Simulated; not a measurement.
Computed with DFT PBE+D3(BJ), scalar-relativistic, plane waves, PAW. Settings: cutoff 420 eV, Γ-centred meshes spaced at most about 0.3 Å⁻¹, and about 0.25 Å⁻¹ or finer for metals (2π included), Gaussian smearing. No spin polarisation.

Each guess is relaxed in cell and atoms at zero pressure, on a coarse mesh first where it starts far from rest and then on a converged one. The steps can't lower the symmetry of the start, but it can rise. Energies are static (0 K, no zero-point motion).

Two unrelaxed guesses for HCl₄:

Guess 1.

```cif
data_structure
_symmetry_space_group_name_H-M 'F-43m'
_symmetry_Int_Tables_number 216
_cell_length_a 7.8670
_cell_length_b 7.8670
_cell_length_c 7.8670
_cell_angle_alpha 90.000
_cell_angle_beta 90.000
_cell_angle_gamma 90.000
_cell_volume 486.89
loop_
_atom_site_label
_atom_site_type_symbol
_atom_site_symmetry_multiplicity
_atom_site_Wyckoff_symbol
_atom_site_fract_x
_atom_site_fract_y
_atom_site_fract_z
_atom_site_occupancy
H1 H 4 a 0.00000 0.00000 0.00000 1
Cl1 Cl 16 e 0.08724 0.41276 0.58724 1
```

Guess 2.

```cif
data_structure
_symmetry_space_group_name_H-M 'I-43m'
_symmetry_Int_Tables_number 217
_cell_length_a 6.8091
_cell_length_b 6.8091
_cell_length_c 6.8091
_cell_angle_alpha 90.000
_cell_angle_beta 90.000
_cell_angle_gamma 90.000
_cell_volume 315.69
loop_
_atom_site_label
_atom_site_type_symbol
_atom_site_symmetry_multiplicity
_atom_site_Wyckoff_symbol
_atom_site_fract_x
_atom_site_fract_y
_atom_site_fract_z
_atom_site_occupancy
H1 H 2 a 0.00000 0.00000 0.00000 1
Cl1 Cl 8 c 0.17200 0.17200 0.17200 1
```

Problem. Which guess leads to the lower structure, and by how much?

Solution. Guess 2 ends lower, by 23 meV/atom. Guess 1: F-43m at 24.3 Å³/atom → F-43m at 29.1 Å³/atom; Guess 2: I-43m at 31.6 Å³/atom → I-43m at 19.1 Å³/atom. Counting Cl atoms around H (those within 1.25 times the shortest such distance or 1.15 times the sum of covalent radii, 1.27 where that leaves under three), the end of guess 1 and the end of guess 2 both have H 4. End of guess 1. Conventional cell: a = 8.345 Å. Around H lie 4 Cl at 1.83 Å; around Cl lies 1 H at 1.83 Å. End of guess 2. Conventional cell: a = 5.764 Å. Around H lie 4 Cl at 1.88 Å; Cl has 1 H at 1.88 Å.

Ends held by symmetry can be saddle points. Neither end is the lowest form computed: that has space group I4/mmm (No. 139) and lies 170 meV/atom below the better end. Even the lowest of the cells shown lies +0.41 eV/atom against the elements. For metals, differences of a few meV/atom aren't resolved. In I-43m, F-43m an odd number of electrons in the primitive cell allows no gap without spin; a larger cell or a magnetic state could open one. With hydrogen, zero-point motion can shift such differences by 10 meV/atom or more. A magnetic state wasn't ruled out in cells without spin, among them I-43m, F-43m. Some types were kept out of the candidates beforehand, so the set may lack a known form.
